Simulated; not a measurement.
# ThN (zincblende): other levels of theory at one geometry

One table from this session's results is given with a row withheld; the runs are named, their logs left out.

Method: DFT at several levels, plane waves, PAW.

## The structure to begin with

It takes space group F-43m (No. 216, cubic). Conventional cell: a = 5.556 Å, b = 5.556 Å, c = 5.556 Å, α = 90.00°, β = 90.00°, γ = 90.00°. Around Th (site symmetry -43m) lie 4 N at 2.41 Å. N (site symmetry -43m) is surrounded by 4 Th at 2.41 Å.

Structure file:

```
CELL_PARAMETERS angstrom
0.00000 2.77821 2.77821
2.77821 0.00000 2.77821
2.77821 2.77821 0.00000
ATOMIC_POSITIONS crystal
Th 0.00000 0.00000 0.00000
N 0.25000 0.25000 0.25000
```

This cell comes from an earlier session at PBE: 21.443 Å³/atom at 0.00 GPa, on a 10×10×10 mesh, no gap.

Levels to run: PBE+SOC; r²SCAN; PBEsol; LDA; HSE06. Hardware: 2 threads of an x86-64 CPU, shared host.

Set-up of the first run:

Input file input.yaml:

```yaml
crystal:
  lattice:
    - [0.0, 2.7782097977, 2.7782097977]
    - [2.7782097977, 0.0, 2.7782097977]
    - [2.7782097977, 2.7782097977, 0.0]
  atoms:
    - { symbol: Th, position: [0.0, 0.0, 0.0] }
    - { symbol: "N", position: [0.25, 0.25, 0.25] }
basis:
  ecutwfc: 420
  ecutrho_ratio: 4
kpoints:
  mp_grid: { grid: [10, 10, 10] }
hamiltonian:
  xc: pbe
scf:
  occupations: { method: gaussian, width: 0.05 }
output:
  forces: true
  stress: true
  eigenvalues: true
  populations: true
  hubbard: { sites: [{ species: Th, l: f }] }
  dos: { projected: true, de: 0.02 }
magnetization:
  noncollinear: true
  spin_orbit: true
```

Steps of the session up to this table: PBE+SOC; r²SCAN; PBEsol; LDA; HSE06.

One table of the session follows, with a row left open; its other results are not shown here.

| level | pressure (GPa) |
| --- | --- |
| PBE | 0.0 |
| LDA | -5.9 |
| PBEsol | -3.7 |
| PBE+SOC | -0.8 |
| r²SCAN | 0.1 |
| HSE06 | ? |

Estimate the missing values for HSE06.

**Answer.** pressure (GPa): 0.6. In the column «pressure (GPa)» it is the highest.

The pressure runs from -5.9 GPa (LDA) to 0.6 GPa (HSE06); a negative pressure means that level wants a smaller cell, a positive one a larger cell. Total energies of different levels have different zeros and can't be compared.

To keep in mind: Warnings in the runs' records: stress scf threshold loose, filled band counts differ across k points, stress exchange threshold loose.

Wall-clock times with 2 atoms in the input: LDA single point, 2.6 s; PBEsol single point, 3 s; r2SCAN single point, 5.8 s; PBE single point with spin-orbit coupling, 15 s; PBE single point, 24 s; HSE06 single point, 53 s. They ran on 2 threads (processor not recorded). This isn't a like-for-like benchmark. The program was a development build.
